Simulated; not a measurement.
## ZrInSe₃ polymorphs, one row open

Level of theory: DFT PBE, scalar-relativistic, plane waves, PAW. All cells share a 420 eV cutoff and Γ-centred k meshes spaced about 0.3 Å⁻¹ or finer (0.25 for metals, 2π included). No spin polarisation.

These are static total energies at zero pressure. Rows are sorted by volume; energies count from the lowest form computed. Coordination counts Se atoms around In and Zr (those within 1.25 times the shortest such distance or 1.15 times the sum of covalent radii; a plus sign parts nearer from farther groups).

```
row                form    source  atoms  coordination  V (Å³/atom)  gap on mesh (eV)  ΔE (meV/atom)
  1                Cmcm  invented     10  Zr 6, In 2+6         25.3                 0             50
  2                 R3m  invented      5  Zr 6, In 3+3         26.8                 0              ?
  3  ilmenite type, R-3  invented     10  Zr 6, In 3+3         26.9                 0              0
  4                 R-3  invented     10    Zr 6, In 3         27.9              0.61             19
  5                 R3m  invented      5    Zr 6, In 4         28.2                 0             14
```

The cell of row 2:

```xyz
5
Lattice="1.9337 1.1164 10.3289 -1.9337 1.1164 10.3289 0.0000 -2.2328 10.3289" Properties=species:S:1:pos:R:3 pbc="T T T"
Zr    0.0000    0.0000   19.1404
In    0.0000    0.0000   25.4692
Se    0.0000    0.0000    0.0056
Se    0.0000    0.0000    7.1293
Se    0.0000    0.0000   13.7303
```

Q: How far above the lowest form does the open row lie?

A: 23 meV/atom, which puts it level, within the accuracy, with row 4 and below row 1. Counting Se atoms around In and Zr, row 2 and the lowest form (row 3) both have Zr 6, In 3+3.

An observed structure of this formula, if there is one, may be missing.

For metals, differences of a few meV/atom aren't resolved. Weakly bound directions are ill-defined at this level, which has no dispersion term (R3m at 28.2 Å³/atom, R-3 at 27.9 Å³/atom, R3m at 26.8 Å³/atom), and this can change margins and order among such cells. Kohn–Sham gaps at this level usually fall short of measured ones. In R3m at 28.2 Å³/atom, R3m at 26.8 Å³/atom an odd number of electrons in the primitive cell allows no gap without spin; a larger cell or a magnetic state could open one. Cells relaxed within their symmetry can be saddle points. Some types were kept out of the candidates beforehand, so the set may lack a known form.

Run times: 10 of the runs behind this (PBE cell relaxation; inputs of 5 to 10 atoms) took 78 s to 20 min of wall time each (median 3.1 min), on 1 to 4 threads of Intel Xeon at 2.5 GHz (Skylake/Cascade Lake). Launch command of the longest: `dft run input.yaml --threads 1 --pin off --max-ram 2560MiB --backend cpu --events-out ev --progress --plain --runs-dir out`. The hosts were shared, so the times are rough. The program was a development build.
